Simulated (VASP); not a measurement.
# Mg2Ge in VASP: relaxation of the atoms with PBE+D3(BJ)

Aim: the relaxation of the atoms of Mg2Ge with PBE+D3(BJ).

Everything below comes from runs of VASP 6.6.1. Logs are shortened: lines on timing, memory, paths and dates and some standing lists are left out, and cuts for length are marked.

**1. The slab as given**

The cell holds a slab with vacuum, 15 atoms: a = 4.469 Å, b = 4.469 Å, c = 30.419 Å, α = 90.00°, β = 90.00°, γ = 120.00°.

The cell was built by a generator and needn't be a form met in nature.

**2. Relaxation of the atoms, PBE+D3(BJ)**

Input file INCAR:

```
SYSTEM = Mg2Ge
PREC = Accurate ; ENCUT = 520
EDIFF = 1E-7 ; ISMEAR = 0
SIGMA = 0.03 ; LREAL = .FALSE.
LASPH = .TRUE. ; NELM = 120
ALGO = Fast ; ISIF = 2
LWAVE = .FALSE. ; LCHARG = .FALSE.
LDIPOL = .TRUE. ; IDIPOL = 3
DIPOL = 0.5 0.5 0.500 ; GGA = PE
IVDW = 12 ; IBRION = 2
NSW = 90 ; EDIFFG = -0.01
KPAR = 4
```

Input file KPOINTS:

```
regular mesh
0
G
  7 7 1
  0 0 0
```

Input file POSCAR:

```
Mg2Ge
1.0
    4.4686037300      0.0000000000      0.0000000000
   -2.2343018700      3.8699243300      0.0000000000
    0.0000000000      0.0000000000     30.4186534000
Mg Ge
10 5
Direct
    0.0000000000      0.0000000000      0.2301219600
    0.3333330000      0.6666670000      0.2900963000
    0.6666670000      0.3333330000      0.3500673900
    0.0000000000      0.0000000000      0.4100417400
    0.3333330000      0.6666670000      0.4700128300
    0.6666670000      0.3333330000      0.5299871700
    0.0000000000      0.0000000000      0.5899615200
    0.3333330000      0.6666670000      0.6499326100
    0.6666670000      0.3333330000      0.7099069600
    0.0000000000      0.0000000000      0.7698780400
    0.6666670000      0.3333330000      0.2601075000
    0.3333330000      0.6666670000      0.3800529300
    0.0000000000      0.0000000000      0.5000016300
    0.6666670000      0.3333330000      0.6199470700
    0.3333330000      0.6666670000      0.7398925000
```

Potentials or basis: VASP PAW PBE potentials, release 64 (Mg, Ge_d).

Run with:

```
cat potpaw_PBE.64/Mg/POTCAR potpaw_PBE.64/Ge_d/POTCAR > POTCAR
mpirun -np 4 vasp_std > vasp.out
```

OUTCAR:

```text
SYSTEM = Mg2Ge
   PREC = Accurate
   ENCUT = 520
   EDIFF = 1E-7
   ISMEAR = 0
   LREAL = .FALSE.
   LASPH = .TRUE.
   NELM = 120
   ISIF = 2
   GGA = PE
   IVDW = 12
   IBRION = 2
   NSW = 90
   EDIFFG = -0.01
 IVDW          = 12

 ion  position               nearest neighbor table
   1  0.000  0.000  0.230-  11 2.74  11 2.74  11 2.74   2 3.16   2 3.16   2 3.16
   2  0.333  0.667  0.290-  12 2.74  11 2.74  11 2.74  11 2.74   3 3.16   3 3.16   3 3.16   1 3.16
                             1 3.16   1 3.16
   3  0.667  0.333  0.350-  12 2.74  12 2.74  12 2.74  11 2.74   2 3.16   2 3.16   2 3.16   4 3.16
                             4 3.16   4 3.16
   4  0.000  0.000  0.410-  13 2.74  12 2.74  12 2.74  12 2.74   5 3.16   5 3.16   5 3.16   3 3.16
                             3 3.16   3 3.16
   5  0.333  0.667  0.470-  12 2.74  13 2.74  13 2.74  13 2.74   4 3.16   4 3.16   4 3.16   6 3.16
                             6 3.16   6 3.16
   6  0.667  0.333  0.530-  13 2.74  13 2.74  13 2.74  14 2.74   5 3.16   5 3.16   7 3.16   7 3.16
                             7 3.16   5 3.16
   7  0.000  0.000  0.590-  14 2.74  14 2.74  14 2.74  13 2.74   8 3.16   8 3.16   8 3.16   6 3.16
                             6 3.16   6 3.16
   8  0.333  0.667  0.650-  14 2.74  14 2.74  14 2.74  15 2.74   7 3.16   7 3.16   7 3.16   9 3.16
                             9 3.16   9 3.16
   9  0.667  0.333  0.710-  15 2.74  15 2.74  15 2.74  14 2.74  10 3.16  10 3.16  10 3.16   8 3.16
                             8 3.16   8 3.16
  10  0.000  0.000  0.770-  15 2.74  15 2.74  15 2.74   9 3.16   9 3.16   9 3.16
  11  0.667  0.333  0.260-   1 2.74   1 2.74   1 2.74   3 2.74   2 2.74   2 2.74   2 2.74
  12  0.333  0.667  0.380-   2 2.74   3 2.74   3 2.74   3 2.74   5 2.74   4 2.74   4 2.74   4 2.74

  13  0.000  0.000  0.500-   6 2.74   6 2.74   6 2.74   7 2.74   4 2.74   5 2.74   5 2.74   5 2.74

  14  0.667  0.333  0.620-   8 2.74   8 2.74   7 2.74   7 2.74   7 2.74   8 2.74   9 2.74   6 2.74

  15  0.333  0.667  0.740-   9 2.74   9 2.74  10 2.74  10 2.74  10 2.74   9 2.74   8 2.74

  LATTYP: Found a hexagonal cell.
 ALAT       =     4.4686037300
 C/A-ratio  =     6.8071942016

  Lattice vectors:

 A1 = (   4.4686037300,   0.0000000000,   0.0000000000)
 A2 = (  -2.2343018700,   3.8699243300,   0.0000000000)
 A3 = (   0.0000000000,   0.0000000000,  30.4186534000)

Analysis of symmetry for initial positions (statically):
=====================================================================
 Subroutine PRICEL returns:
 Original cell was already a primitive cell.

 Routine SETGRP: Setting up the symmetry group for a
 hexagonal supercell.

 Subroutine GETGRP returns: Found 12 space group operations
 (whereof 12 operations were pure point group operations)
 out of a pool of 24 trial point group operations.

The static configuration has the point symmetry D_3d.

Analysis of symmetry for dynamics (positions and initial velocities):
=====================================================================
 Subroutine PRICEL returns:
 Original cell was already a primitive cell.

 Routine SETGRP: Setting up the symmetry group for a
 hexagonal supercell.

 Subroutine GETGRP returns: Found 12 space group operations
 (whereof 12 operations were pure point group operations)
 out of a pool of 24 trial point group operations.

The dynamic configuration has the point symmetry D_3d.

 Subroutine INISYM returns: Found 12 space group operations
 (whereof 12 operations are pure point group operations),
 and found     1 'primitive' translations

----------------------------------------------------------------------------------------

                                     Primitive cell

  volume of cell :     526.0346

  direct lattice vectors                    reciprocal lattice vectors
     4.468603730  0.000000000  0.000000000     0.223783549  0.129201493  0.000000000
    -2.234301870  3.869924330  0.000000000     0.000000000  0.258402985  0.000000000
     0.000000000  0.000000000 30.418653400     0.000000000  0.000000000  0.032874565

  length of vectors
     4.468603730  4.468603716 30.418653400     0.258402985  0.258402985  0.032874565

  position of ions in fractional coordinates (direct lattice)
     0.000000000  0.000000000  0.230121960
     0.333333000  0.666667000  0.290096300
     0.666667000  0.333333000  0.350067390
     0.000000000  0.000000000  0.410041740
     0.333333000  0.666667000  0.470012830
     0.666667000  0.333333000  0.529987170
     0.000000000  0.000000000  0.589961520
     0.333333000  0.666667000  0.649932610
     0.666667000  0.333333000  0.709906960
     0.000000000  0.000000000  0.769878040
     0.666667000  0.333333000  0.260107500
     0.333333000  0.666667000  0.380052930
     0.000000000  0.000000000  0.500001630
     0.666667000  0.333333000  0.619947070
     0.333333000  0.666667000  0.739892500

  ion indices of the primitive-cell ions
   primitive index   ion index
                 1           1
                 2           2
                 3           3
                 4           4
                 5           5
                 6           6
                 7           7
                 8           8
                 9           9
                10          10
                11          11
                12          12
                13          13
                14          14
                15          15

----------------------------------------------------------------------------------------

 KPOINTS: regular mesh

Automatic generation of k-mesh.
 Grid dimensions read from file:
 generate k-points for:    7    7    1

 Generating k-lattice:

  Cartesian coordinates                     Fractional coordinates (reciprocal lattice)
     0.031969078  0.018457356  0.000000000     0.142857143 -0.000000000  0.000000000
     0.000000000  0.036914712  0.000000000     0.000000000  0.142857143  0.000000000
     0.000000000  0.000000000  0.032874565     0.000000000  0.000000000  1.000000000

  Length of vectors
     0.036914712  0.036914712  0.032874565

  Shift w.r.t. Gamma in fractional coordinates (k-lattice)
     0.000000000  0.000000000  0.000000000

 Subroutine IBZKPT returns following result:
 ===========================================

 Found      8 irreducible k-points:

 Following reciprocal coordinates:
            Coordinates               Weight
  0.000000  0.000000  0.000000      1.000000
  0.142857 -0.000000  0.000000      6.000000
  0.285714  0.000000  0.000000      6.000000
  0.428571  0.000000  0.000000      6.000000
  0.142857  0.142857  0.000000      6.000000
  0.285714  0.142857  0.000000     12.000000
  0.428571  0.142857  0.000000      6.000000
  0.285714  0.285714  0.000000      6.000000
   k-points           NKPTS =      8   k-points in BZ     NKDIM =      8   number of bands    NBANDS=     54
   number of dos      NEDOS =    301   number of ions     NIONS =     15
   total plane-waves  NPLWV = 311040
   dimension x,y,z NGX =    36 NGY =   36 NGZ =  240
   dimension x,y,z NGXF=    72 NGYF=   72 NGZF=  480
   ions per type =              10   5
   NGX,Y,Z   is equivalent  to a cutoff of  13.39, 13.39, 13.12 a.u.
   NGXF,Y,Z  is equivalent  to a cutoff of  26.79, 26.79, 26.23 a.u.
 SYSTEM =  Mg2Ge
   PREC   = accura    normal or accurate (medium, high low for compatibility)
   ISTART =      0    job   : 0-new  1-cont  2-samecut
   ICHARG =      2    charge: 1-file 2-atom 10-const
   ISPIN  =      1    spin polarized calculation?
   LNONCOLLINEAR =      F non collinear calculations
   LSORBIT =      F    spin-orbit coupling
   LASPH  =      T    aspherical Exc in radial PAW
   ENCUT  =  520.0 eV  38.22 Ry    6.18 a.u.   8.31  8.31 56.56*2*pi/ulx,y,z
   NELM   =    120;   NELMIN=  2; NELMDL= -5     # of ELM steps
   EDIFF  = 0.1E-06   stopping-criterion for ELM
   LREAL  =      F    real-space projection
   EDIFFG = -.1E-01   stopping-criterion for IOM
   NSW    =     90    number of steps for IOM
   IBRION =      2    ionic relax: 0-MD 1-quasi-New 2-CG
   NFREE  =      1    steps in history (QN), initial steepest desc. (CG)
   ISIF   =      2    stress and relaxation
   ISYM   =      2    0-nonsym 1-usesym 2-fastsym
   POTIM  = 0.5000    time-step for ionic-motion
   TEBEG  =    0.0;   TEEND  =   0.0 temperature during run
   PSTRESS=    0.0 pullay stress
   NELECT =      90.0000    total number of electrons
   NUPDOWN=      -1.0000    fix difference up-down
   EMIN   =  10.00;   EMAX   =-10.00  energy-range for DOS
   EFERMI =   0.00;   METHOD = LEGACY
   ISMEAR =     0;   SIGMA  =   0.03  broadening in eV -4-tet -1-fermi 0-gaus
   EFERMI_NEDOS =   21; number of points for ismear=-14 and -15
   IALGO  =     68    algorithm
   IMIX   =      4    mixing-type and parameters
     AMIX     =   0.40;   BMIX     =  1.00
     AMIX_MAG =   1.60;   BMIX_MAG =  1.00
  volume/ion in A,a.u.               =      35.07       236.66
  Fermi-wavevector in a.u.,A,eV,Ry     =   0.908833  1.717446 11.238113  0.825978
  Thomas-Fermi vector in A             =   2.032806
   LORBIT       =      0    0 simple, 1 ext, 2 COOP (PROOUT), +10 PAW based schemes
   GGA     = PE    functional components
   LHFCALC =     F    Hartree Fock is set to
   AEXX    =    0.0000 exact exchange contribution
   IVDW    =    12    specifies the selected vdW correction
   LEPSILON=     F    determine dielectric tensor
   LRPA    =     F    only Hartree local field effects (RPA)
 conjugate gradient relaxation of ions
 non-spin polarized calculation
 RMM-DIIS sequential band-by-band and
 Gauss-broadening in eV      SIGMA  =   0.03
  energy-cutoff  :      520.00
  volume of cell :      526.03
 maximum number of plane-waves:     14241
 NGX is ok and might be reduce to    36
   NGX = 17   NGY = 17   NGZ =113

--------------------------------------- Ionic step        1  -------------------------------------------

 number of electron      90.0000017 magnetization

 Free energy of the ion-electron system (eV)
  ---------------------------------------------------
  ext. energy  EPLUGINS =         0.00000000
  ---------------------------------------------------
  free energy    TOTEN  =       -40.36485762 eV

  energy without entropy =      -40.36485762  energy(sigma->0) =      -40.36485762

------------------------ aborting loop because EDIFF is reached ----------------------------------------

 Edisp (eV)   -4.04263

 E8    (eV) :    -1.8084

  FORCE on cell =-STRESS in cart. coord.  units (eV):
  Direction    XX          YY          ZZ          XY          YZ          ZX
  --------------------------------------------------------------------------------------
  -------------------------------------------------------------------------------------
  Total      -1.55506    -1.55506    -0.39426     0.00000    -0.00000     0.00000
  in kB      -4.73635    -4.73635    -1.20083     0.00000    -0.00000     0.00000
  external pressure =       -3.56 kB  Pullay stress =        0.00 kB
[... 136 lines left out ...]
  FREE ENERGIE OF THE ION-ELECTRON SYSTEM (eV)
  ---------------------------------------------------
  free  energy   TOTEN  =       -44.5095494518 eV

  energy  without entropy=      -44.5095494518  energy(sigma->0) =      -44.50954945

[... ionic steps 4 to 8 ...]

--------------------------------------- Ionic step        9  -------------------------------------------

 number of electron      90.0000017 magnetization

------------------------ aborting loop because EDIFF is reached ----------------------------------------

 Edisp (eV)   -4.04823

 E8    (eV) :    -1.8110
[... 95 lines left out ...]
  energy  without entropy=      -44.5239717412  energy(sigma->0) =      -44.52397174

--------------------------------------- Ionic step       11  -------------------------------------------

 number of electron      90.0000015 magnetization

 dipolmoment           0.000000      0.000000     -0.000672 electrons x Angstroem

 Free energy of the ion-electron system (eV)
  ---------------------------------------------------
  ext. energy  EPLUGINS =         0.00000000
  ---------------------------------------------------
  free energy    TOTEN  =       -40.47510898 eV

  energy without entropy =      -40.47510898  energy(sigma->0) =      -40.47510898

 E-fermi :   1.0856     XC(G=0):  -6.0305

 val. band max:        0.9414123182   @ k =   0.0000   0.0000   0.0000
 cond. band min:       1.3817564800   @ k =   0.4286   0.0000   0.0000
 fundamental gap:      0.4403441617
 Fermi energy:         1.0855810456

 k-point     1 :       0.0000    0.0000    0.0000
  band No.  band energies     occupation
      1     -22.7116      2.00000
      2     -22.7096      2.00000
      3     -22.7096      2.00000
      4     -22.7049      2.00000
      5     -22.7045      2.00000
      6     -22.7029      2.00000
[... 445 lines left out ...]
     53       4.0230      0.00000
     54       4.7322      0.00000

------------------------ aborting loop because EDIFF is reached ----------------------------------------

 vacuum level on the upper side and lower side of the slab       (xc-potential included)        -0.015        -0.009

 Edisp (eV)   -4.04902

 E8    (eV) :    -1.8114

  FORCE on cell =-STRESS in cart. coord.  units (eV):
  Direction    XX          YY          ZZ          XY          YZ          ZX
  --------------------------------------------------------------------------------------
  -------------------------------------------------------------------------------------
  Total      -0.76725    -0.76725    -0.46529     0.00000    -0.00000    -0.00000
  in kB      -2.33685    -2.33685    -1.41716     0.00000    -0.00000    -0.00000
  external pressure =       -2.03 kB  Pullay stress =        0.00 kB
[... 30 lines left out ...]
  FREE ENERGIE OF THE ION-ELECTRON SYSTEM (eV)
  ---------------------------------------------------
  free  energy   TOTEN  =       -44.5241306023 eV

  energy  without entropy=      -44.5241306023  energy(sigma->0) =      -44.52413060

 reached required accuracy - stopping structural energy minimisation

 vacuum level on the upper side and lower side of the slab         4.130         4.138
```

Wall time 15 min (4 MPI ranks of Intel Xeon Platinum 8559C (Emerald Rapids), shared host); peak memory 0.8 GiB.

Results:

| Quantity | Value |
| --- | --- |
| Free energy | -44.5241 eV |
| Energy gained by relaxing | 7.8 meV/atom |
| Ionic steps | 11 |
| Largest force after relaxing | 0.010 eV/Å |
| Band gap on the k mesh | 0.44 eV, indirect (least direct gap 0.92 eV) |
| Dispersion energy per atom | -0.270 eV |

Forces on the atoms (eV/Å):
```
Mg   0.000  0.000  0.009
Mg   0.000  0.000 -0.003
Mg   0.000  0.000  0.006
Mg   0.000  0.000  0.004
Mg   0.000  0.000  0.000
Mg   0.000  0.000  0.000
Mg   0.000  0.000 -0.004
Mg   0.000  0.000 -0.006
Mg   0.000  0.000  0.003
Mg   0.000  0.000 -0.009
Ge   0.000  0.000  0.010
Ge   0.000  0.000  0.008
Ge   0.000  0.000  0.000
Ge   0.000  0.000 -0.008
Ge   0.000  0.000 -0.010
```

Step by step:
```csv
step,energy change (eV),largest force (eV/Å),pressure (GPa)
1,0.0000,0.5364,-0.36
2,-0.0444,0.3862,-0.35
3,-0.1021,0.1793,-0.30
4,-0.1027,0.1942,-0.29
5,-0.1098,0.1234,-0.27
6,-0.1147,0.0700,-0.24
7,-0.1147,0.0749,-0.23
8,-0.1161,0.0347,-0.22
9,-0.1165,0.0199,-0.21
10,-0.1165,0.0203,-0.21
11,-0.1166,0.0097,-0.20
```

Final structure:
```
Mg Ge
1.0
     4.46860    0.00000    0.00000
    -2.23430    3.86992    0.00000
     0.00000    0.00000   30.41865
Mg Ge
10 5
Direct
  0.00000 0.00000 0.23469
  0.33333 0.66667 0.29033
  0.66667 0.33333 0.34890
  0.00000 0.00000 0.40975
  0.33333 0.66667 0.46996
  0.66667 0.33333 0.53004
  0.00000 0.00000 0.59025
  0.33333 0.66667 0.65110
  0.66667 0.33333 0.70967
  0.00000 0.00000 0.76531
  0.66667 0.33333 0.25673
  0.33333 0.66667 0.37990
  0.00000 0.00000 0.50000
  0.66667 0.33333 0.62010
  0.33333 0.66667 0.74327
```
